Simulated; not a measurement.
**Equation of state of arsenic, diamond**

The calculation used an electronic-structure code, DFT, LDA (PW92), plane waves (420 eV) with PAW, scalar-relativistic. (PAW data from PBE, frozen cores regenerated.)

The cell is scaled uniformly from the relaxed one, with fractional coordinates and shape fixed. Energies are extrapolated to zero smearing, pressures are those at the given smearing. Magnetic state: spin not included.

```csv
V (Å³/atom),E − E₀ (meV/atom),P (GPa)
23.366,75.4,8.50
24.428,31.0,5.06
25.490,7.0,2.23
26.552,0.0,-0.12
27.614,7.1,-2.07
28.676,26.1,-3.70
29.738,55.0,-5.04
```

(1) Fit a third-order Birch-Murnaghan equation.

Results:

(1) V₀ = 26.51 Å³/atom, B₀ = 53 GPa, B₀′ = 3.5.

Cost: 7 timed runs behind this (inputs of 2 atoms) took 0.57 to 0.81 s of wall time each (median 0.74 s), on 2 threads (processor not recorded). The program was a development build.
